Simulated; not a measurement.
**Where the states of SnCl$_{2}$ lie**

```
Sn Cl
1.0
     4.30007    0.00000    0.00000
    -2.15003    3.72397    0.00000
     0.00000    0.00000    6.66769
Sn Cl
1 2
Direct
  0.00000 0.00000 0.00000
  0.33333 0.66667 0.22282
  0.66667 0.33333 0.77718
```

The cell was built from the CdI2 type and relaxed in the same program, and has space group P-3m1; it needn't be a known or the stable phase.

Spin–orbit coupling is left out, though it moves levels of the heavy atoms by tenths of an eV or more.

Computed with DFT, PBE, all-electron LAPW, scalar-relativistic.

Settings: a Γ-centred 12×12×7 k mesh, Fermi–Dirac smearing of 0.05 eV, basis error target 1 meV/atom, no spin polarisation.

States per eV and cell, averaged over 0.6 eV, from -6.4 to 5.4 eV, with energies (bin centres) from the valence-band top; empty bins are left out. The partial columns, the largest 3 alone, are projections on Löwdin-orthogonalised atomic shells (those that the program's projection atoms carry: the occupied ones and, for some elements, an empty d or f shell; other empty shells have no column), summed over atoms of an element. Weights on diffuse s and p shells depend on that basis and aren't pure angular character.

```csv
E (eV),total,Cl 3p,Sn 5p,Sn 5s
-6.2,2.16,0.64,0.00,1.47
-5.6,1.17,0.33,0.00,0.76
-3.8,0.19,0.14,0.05,0.00
-3.2,3.75,2.82,0.85,0.01
-2.6,4.52,3.78,0.68,0.01
-2.0,6.19,5.99,0.13,0.00
-1.4,2.02,1.99,0.01,0.00
-0.8,0.27,0.20,0.00,0.07
-0.2,3.06,2.14,0.00,0.87
2.2,0.06,0.00,0.05,0.00
2.8,0.57,0.04,0.48,0.00
3.4,1.94,0.25,1.52,0.00
4.0,2.73,0.47,2.08,0.01
4.6,4.64,1.04,3.35,0.00
5.2,0.05,0.01,0.03,0.00
```

Problem. Which of the resolved shells contributes most in the top eV of the valence band?

Solution. Cl 3p, with 70 % of all states there; Sn 5s follows with 28 %.

Cost: the run behind this (3 atoms in its input) needed 60 s (wall time) on one thread (processor not recorded). The program was a development build.
